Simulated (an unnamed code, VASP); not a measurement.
**One calculation of Ir, two programs**

The input INCAR:

```
PREC = Accurate
ENCUT = 520
EDIFF = 1E-6
ISMEAR = -1
SIGMA = 0.05
LREAL = F
LASPH = T
NELM = 100
ALGO = Normal
ISIF = 2
LWAVE = F
LCHARG = F
GGA = PE
NBANDS = 10
```

The input KPOINTS:

```
Automatic mesh
0
Gamma
  16 16 15
```

File POSCAR:

```
Ir
1.0
    2.2610286241      0.0000000000      0.0000000000
   -1.1305143120      1.9581082271      0.0000000000
    0.0000000000      0.0000000000      2.1525523548
Ir
1
Direct
    0.0000000000      0.0000000000      0.0000000000
```

Input for the unnamed code:

```yaml
crystal:
  lattice:
    - [2.2610286241, 0.0, 0.0]
    - [-1.130514312, 1.9581082271, 0.0]
    - [0.0, 0.0, 2.1525523548]
  atoms:
    - { symbol: Ir, position: [0.0, 0.0, 0.0] }
kpoints:
  mp_grid: { grid: [16, 16, 15] }
scf:
  occupations: { method: fermi_dirac, width: 0.05 }
hamiltonian:
  xc: pbe
  pseudopotentials: { kind: all_electron, lapw: { basis_error: 0.001 } }
output:
  forces: true
  stress: true
  eigenvalues: true
  populations: true
```

Change from the starting cell: volume scaled by 0.6, LAPW.

Alike in both runs: task single point; functional PBE; k mesh 16 × 16 × 15; occupations fermi-dirac, width 0.05 eV; no spin polarisation.

```csv
,VASP,unnamed code
version,VASP 6.6.1,unnamed code
potentials or method,"VASP PAW PBE potentials, release 64 (Ir)","all-electron LAPW, scalar-relativistic"
plane-wave cutoff (eV),520,see its input
```

|  | VASP | unnamed code | unnamed code less VASP |
| --- | --- | --- | --- |
| pressure (GPa) | 493.2 | 493.4 | +0.15 |
| largest component of the traceless stress (GPa) | 9.00 | 0.13 | -8.873 |

The unnamed code ran all-electron here, so the differences hold the error of VASP's frozen core and of both bases.

Caveats: the cell as given lies far from equilibrium; so large a pressure means that the cell lies far from this level's equilibrium, or that cutoff or potentials fall short (VASP). The runs have no spin-orbit coupling, so splittings on Ir are missing.

Run times:

|  | unnamed code | VASP |
| --- | --- | --- |
| wall time | 38 s | not given |
| run on | 1 thread | 1 core |
| processor | Arm Neoverse V2 | Intel Xeon 6975P-C (Granite Rapids) |
| launch command | `dft run input.yaml --threads 1 --pin off --max-ram 2048MiB --backend cpu --events-out ev --progress --plain --runs-dir out` | `mpirun -np 1 vasp_std > vasp.out` |

Each run was timed once on a shared host, so it is rough. A run may also have computed things that aren't shown. The unnamed code was a development build. These times show the scale of the cost.
